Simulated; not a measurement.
Input

```yaml
crystal:
  lattice:
    - [2.2990419223, 0.0, 0.0]
    - [0.0, 2.2990419223, 0.0]
    - [0.0, 0.0, 2.2990419223]
  atoms:
    - { symbol: Fe, position: [0.0, 0.0, 0.0] }
hamiltonian:
  xc: pbe
  pseudopotentials:
    kind: paw
    paw:
      Fe: "pseudopotentials/Fe.paw"
basis:
  ecutwfc: 420
  fft_grid_basis: typed
kpoints:
  mp_grid: { grid: [15, 15, 15], shift: [0, 0, 0] }
magnetization:
  spin_polarized: false
scf:
  occupations: { method: fermi_dirac, width: 0.1 }
  lower_state_search: "off"
output:
  stress: true
```

Output

```
Engine: dft, x86_64-unknown-linux-gnu
Pseudopotentials: kind: paw
Pseudopotential: Fe, paw, valence charge 16, recommended cutoff 420 eV (normal) 
Functional definition: PBE
  parameter kappa = 0.804
  parameter beta = 0.06672455060314922
  exchange = pbe_x(kappa = kappa, mu = beta*pi^2/3)
  correlation = pbe_c(beta = beta)
Crystal: 1 atoms, lattice volume = 12.152 Å³
Basis set: ecut = 420 eV, 251 PW (Γ)
Bands: 12, of which v1, the nominal top of the filled ones, is band 8 counted from 1 (7 counted from 0)
Symmetry: 48 space group operations
Space group: Pm-3m (ITA 221), of the structure as read, at distance tolerance 2.3e-5 Å
k-points: 120 of 3375
Non-local potential: Fe, projectors of the file, l = 0: 3, l = 1: 2, l = 2: 3, l = 3: 1
PAW form: soft (Blöchl's): semilocal exchange-correlation on the pseudo side does not see the compensation charge
PAW one-centre angular grid: Fe, 590 points (default); XC on 64 Gauss nodes
Initial density: superposition of atomic densities (neutral atoms: chi_scale 0, normalization atom), corrected by the library's trained network
Initial wavefunctions: pseudopotential atomic-orbital guess
Functional: x = pbe(κ = 0.804, μ = 0.2195149727645171), c = pbe(β = 0.06672455060314922)
SCF iter   1: F=—  HF=-4479.397255 eV  |F-HF|=—  |Δ(HF+E_count)|=         —  Δρ=5.31e-3  dr2=2.43e-3  ethr=1.77e-3  ⟨swp⟩=4.5  Hψ=7153  notcnv=0
SCF iter   2: F=—  HF=-4479.396871 eV  |F-HF|=—  |Δ(HF+E_count)|=   3.84e-4  Δρ=2.60e-3  dr2=6.74e-4  ethr=1.52e-5  ⟨swp⟩=1.2  Hψ=2457  notcnv=0
SCF iter   3: F=—  HF=-4479.396783 eV  |F-HF|=—  |Δ(HF+E_count)|=   8.77e-5  Δρ=3.15e-4  dr2=1.05e-5  ethr=4.21e-6  ⟨swp⟩=2.1  Hψ=1871  notcnv=0
SCF iter   4: F=—  HF=-4479.396782 eV  |F-HF|=—  |Δ(HF+E_count)|=   1.05e-6  Δρ=3.99e-5  dr2=8.98e-8  ethr=6.56e-8  ⟨swp⟩=2.2  Hψ=2005  notcnv=0
iter 5 did not close the SCF: its close was put off for the readings that it lacked (scf_convergence_deferred on its scf_iter line)
SCF iter   5: F=-4479.396782 eV  HF=-4479.396782 eV  |F-HF|=1.11e-10  |Δ(HF+E_count)|=   2.69e-8  Δρ=2.30e-6  dr2=3.37e-10  ethr=5.61e-10  ⟨swp⟩=1.7  Hψ=1713  notcnv=0
SCF iter   6: F=-4479.396782 eV  HF=-4479.396782 eV  |F-HF|=9.09e-13  |Δ(HF+E_count)|=  1.55e-11  Δρ=2.50e-7  dr2=2.77e-12  ethr=2.11e-12  ⟨swp⟩=1.6  Hψ=4455  notcnv=0
SCF 1 converged in 6 iterations: F = -4479.396782 eV  dr2 = 2.77e-12
SCF converged after 6 iterations
Free energy (F): -4479.396782 eV
Harris-Foulkes:  -4479.396782 eV  (|F-HF|=9.09e-13)
Internal energy: -4479.315498 eV  (E = F + TS)
E sigma→0 (E₀):  -4479.356140 eV
Entropy (-TS):   -0.081284 eV (-81.284 meV/atom)
Fermi energy:    17.262420 eV
--- Per-component energies (eV) ---
  E_band       = -234.047920
  E_kinetic    = 353.932145
  E_local      = -2230.066276  (includes V_loc(G=0)·N_el)
  E_nonlocal   = 217.718071
  E_hartree    = 937.991099
  E_xc         = -117.771819
  E_vxc        = -151.661933  (∫ρ·V_xc dr)
  E_paw        = -1366.442322  (= ΣΔE_a)
  E_vpaw       = -299.952890  (= ΣTr[D̂ρ^β])
  E_aug_tail   = 0.000682  (compensation charges beyond the density's cutoff)
  E_ewald      = -2274.677078
  E_smearing   = -0.081284  (= −TS)
  E_closure    = 0.000000  (closes the sum)
  Σ components = -4479.396782   (vs F -4479.396782, Δ=0.00e0)
--- Stress (GPa, compression-positive) ---
       -7.360915      -0.000000       0.000000
       -0.000000      -7.360915       0.000000
        0.000000       0.000000      -7.360915
  P = ⅓ Tr σ = -7.3609 GPa (-73.609 kbar)
```

The PBE equation of state behind this took 1.9 s of wall time on one thread (processor not recorded). The program was a development build.
